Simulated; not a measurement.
## NaLuO2 (NaFeO2-type structure)

The computed numbers are results of PBEsol, scalar-relativistic (no spin polarisation) in a plane-wave PAW code at 420 eV, Γ-centred 12×12×12 mesh, 0.05 eV Gaussian smearing. The datasets are the program's generated set soft_2.

```
CELL_PARAMETERS angstrom
1.65299 0.95435 5.49217
-1.65299 0.95435 5.49217
0.00000 -1.90871 5.49217
ATOMIC_POSITIONS crystal
Na 0.50000 0.50000 0.50000
Lu 0.00000 0.00000 0.00000
O 0.26329 0.26329 0.26329
O 0.73671 0.73671 0.73671
```

The cell came from substitution into a structure type; whether the compound takes it is for experiment to say.

The cell has space group R-3m (read at 0.01 Å). In it the stress is 0.00, 0.00, -0.02, 0.00, 0.00, 0.00 GPa and the largest force component 0.000 eV/Å. Each change below starts from this cell, without further relaxation. Stress is in GPa, positive in compression, in the order xx, yy, zz, yz, xz, xy; energies are counted from the cell above.

What happens when atom 2 (Lu) is moved by 0.20 Å along x?

The energy changes by 132.7 meV per cell, and the force on it along the shift is -1.430 eV/Å (−F/u = 7.15 eV/Å²). Stress: 3.12, 0.89, 2.19, 1.86, 0.00, 0.00. The gap on the mesh goes from 3.64 eV to 3.72 eV.
```tsv
atom	Fx (eV/Å)	Fy	Fz
Na1	0.082	0.000	0.000
Lu2	-1.430	0.000	0.000
O3	0.674	-0.279	-0.303
O4	0.674	0.279	0.303
```
In a harmonic crystal the energy would rise by −½F·u = ½ × 7.15 × 0.20² eV = 143.0 meV, close to the run's value; the rest is anharmonic or numerical.

What stress follows from an engineering strain of -1 % in xz, atoms carried along?

0.02, 0.01, 0.00, 0.01, 0.88, 0.13 GPa; the energy changes by 1.4 meV per cell.
```
atom  Fx (eV/Å)      Fy      Fz
 Na1      0.000   0.000   0.000
 Lu2      0.000   0.000   0.000
  O3     -0.083  -0.001  -0.001
  O4      0.083   0.001   0.001
```
The change of the stress over the strain gives a clamped-atom stiffness of about 88 GPa for this component.
In a harmonic crystal the energy would rise by V(½Cε² − σ₀ε), with σ₀ the stress of the unstrained cell, = 1.4 meV, which matches.

Semilocal functionals underestimate band gaps, commonly by a third or more. No spin–orbit coupling, a notable omission for heavy elements.

Time and hardware: 3 timed runs behind this (PBEsol single point; inputs of 4 atoms) took 21 to 23 s of wall time each, on 4 threads (processor not recorded). The program was a development build.
